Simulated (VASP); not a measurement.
Input of a VASP 6.6.1 run:

The input INCAR:

```
PREC = Accurate ; ENCUT = 600
EDIFF = 1E-6 ; ISMEAR = -1
SIGMA = 0.05 ; LREAL = F
LASPH = T ; NELM = 60
ALGO = Normal ; ISIF = 3
LWAVE = F ; LCHARG = F
MAGMOM = 0 0 0 0 0 0 ; LORBIT = 11
LSORBIT = T ; GGA_COMPAT = F
GGA = CA ; IBRION = 2
NSW = 60 ; EDIFFG = -0.01
```

KPOINTS

```
regular mesh
0
Gamma
  6 6 6
```

File POSCAR:

```
TlS
1.0
    0.0000000000      2.9286600000      2.9286600000
    2.9286600000      0.0000000000      2.9286600000
    2.9286600000      2.9286600000      0.0000000000
Tl S
1 1
Direct
    0.0000000000      0.0000000000      0.0000000000
    0.5000000000      0.5000000000      0.5000000000
```

Potentials or basis: VASP PAW LDA potentials, release 64 (Tl_d, S).

Run with:

```bash
$ cat potpaw_LDA.64/Tl_d/POTCAR potpaw_LDA.64/S/POTCAR > POTCAR
$ mpirun -np 1 vasp_ncl > vasp.out
```

(1) Predict the space group after relaxing (to 0.05 Å).

(2) What does it give for the relaxed volume?

(3) Estimate the relaxed cell.

Answers

(1) Fm-3m (No. 225).

(2) 22.72 Å³/atom.

(3) a = 4.005 Å, b = 4.005 Å, c = 4.005 Å, α = 60.00°, β = 60.00°, γ = 60.00°.

The LDA cell relaxation with spin-orbit coupling behind this (2 atoms in its input) needed 2.3 min (wall time) on one MPI rank of Intel Xeon Platinum 8488C (Sapphire Rapids). The host was shared with other jobs.
